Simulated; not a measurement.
Input

```yaml
crystal:
  lattice:
    - [-2.6444339737, 2.6476233778, 1.4627683156]
    - [2.6476233778, -2.6444339737, 1.4627683156]
    - [2.6587983, 2.6587983, -1.4569269161]
  atoms:
    - { symbol: Ge, position: [0.9997552703, 0.0002447297, 0.0] }
    - { symbol: Ge, position: [0.7502447297, 0.2497552703, 0.5] }
hamiltonian:
  xc: rpbe
  pseudopotentials:
    kind: paw
    paw:
      Ge: "pseudopotentials/Ge.paw"
basis:
  ecutwfc: 420
  fft_grid_basis: typed
kpoints:
  mp_grid: { grid: [14, 14, 10], shift: [0, 0, 0] }
magnetization:
  spin_polarized: false
scf:
  occupations: { method: fermi_dirac, width: 0.1 }
  lower_state_search: "off"
output:
  stress: true
```

and its output:

```
Engine: dft, aarch64-unknown-linux-gnu
Pseudopotentials: kind: paw
Pseudopotential: Ge, paw, valence charge 14, recommended cutoff 420 eV (normal) 
Functional definition: RPBE
  parameter kappa = 0.804
  parameter beta = 0.06672455060314922
  exchange = rpbe_x(kappa = kappa, mu = beta*pi^2/3)
  correlation = pbe_c(beta = beta)
Crystal: 2 atoms, lattice volume = 41.188 Å³
Basis set: ecut = 420 eV, 801 PW (Γ)
Bands: 18, of which v1, the nominal top of the filled ones, is band 14 counted from 1 (13 counted from 0)
Symmetry: 4 space group operations
Space group: C2/c (ITA 15), of the structure as read, at distance tolerance 3.5e-5 Å
k-points: 534 of 1960
Non-local potential: Ge, projectors of the file, l = 0: 2, l = 1: 2, l = 2: 3, l = 3: 1
PAW form: soft (Blöchl's): semilocal exchange-correlation on the pseudo side does not see the compensation charge
PAW frozen core: Ge, regenerated for the run's functional, and the local potential with it (the file was generated under x = pbe(κ = 0.804, μ = 0.2195149727645171), c = pbe(β = 0.06672455060314922))
PAW one-centre angular grid: Ge, 590 points (default); XC on 64 Gauss nodes
Initial density: superposition of atomic densities (neutral atoms: chi_scale 0, normalization atom), corrected by the library's trained network
Initial wavefunctions: pseudopotential atomic-orbital guess
Functional: x = rpbe, c = pbe(β = 0.06672455060314922)
SCF iter   1: F=—  HF=-8600.905792 eV  |F-HF|=—  |Δ(HF+E_count)|=         —  Δρ=2.93e-3  dr2=1.52e-3  ethr=1.77e-3  ⟨swp⟩=5.1  Hψ=39403  notcnv=0
SCF iter   2: F=—  HF=-8600.904993 eV  |F-HF|=—  |Δ(HF+E_count)|=   7.99e-4  Δρ=1.33e-3  dr2=6.74e-4  ethr=5.44e-6  ⟨swp⟩=2.0  Hψ=21167  notcnv=0
SCF iter   3: F=—  HF=-8600.904943 eV  |F-HF|=—  |Δ(HF+E_count)|=   4.95e-5  Δρ=8.63e-4  dr2=2.83e-4  ethr=2.41e-6  ⟨swp⟩=2.0  Hψ=16620  notcnv=0
SCF iter   4: F=—  HF=-8600.904904 eV  |F-HF|=—  |Δ(HF+E_count)|=   3.97e-5  Δρ=1.10e-4  dr2=4.85e-6  ethr=1.01e-6  ⟨swp⟩=2.0  Hψ=11759  notcnv=0
SCF iter   5: F=—  HF=-8600.904905 eV  |F-HF|=—  |Δ(HF+E_count)|=   1.81e-6  Δρ=3.56e-5  dr2=3.58e-7  ethr=1.73e-8  ⟨swp⟩=2.0  Hψ=17122  notcnv=0
SCF iter   6: F=-8600.904906 eV  HF=-8600.904906 eV  |F-HF|=8.91e-11  |Δ(HF+E_count)|=   8.42e-8  Δρ=6.95e-6  dr2=1.77e-8  ethr=3.57e-10  ⟨swp⟩=4.0  Hψ=34416  notcnv=0
SCF 1 converged in 6 iterations: F = -8600.904906 eV  dr2 = 1.77e-8
SCF converged after 6 iterations
Free energy (F): -8600.904906 eV
Harris-Foulkes:  -8600.904906 eV  (|F-HF|=8.91e-11)
Internal energy: -8600.873528 eV  (E = F + TS)
E sigma→0 (E₀):  -8600.889217 eV
Entropy (-TS):   -0.031378 eV (-15.689 meV/atom)
Fermi energy:    9.723801 eV
--- Per-component energies (eV) ---
  E_band       = -259.127301
  E_kinetic    = 218.606285
  E_local      = -4454.823228  (includes V_loc(G=0)·N_el)
  E_nonlocal   = 830.876261
  E_hartree    = 1943.356867
  E_xc         = -150.077973
  E_vxc        = -127.189992  (∫ρ·V_xc dr)
  E_paw        = -4045.510579  (= ΣΔE_a)
  E_vpaw       = -613.307788  (= ΣTr[D̂ρ^β])
  E_aug_tail   = 0.000558  (compensation charges beyond the density's cutoff)
  E_ewald      = -2942.937907
  E_core_change = -0.363813  (= ΣΔE_core)
  E_smearing   = -0.031378  (= −TS)
  E_closure    = 0.000000  (closes the sum)
  Σ components = -8600.904906   (vs F -8600.904906, Δ=0.00e0)
--- Stress (GPa, compression-positive) ---
       -2.392924      -0.318182      -0.042432
       -0.318182      -2.392924      -0.042432
       -0.042432      -0.042432      -1.946079
  P = ⅓ Tr σ = -2.2440 GPa (-22.440 kbar)
```

Timing: the RPBE equation of state behind this (2 atoms in its input) took 8.2 s of wall time on 2 threads (processor not recorded). The program was a development build.
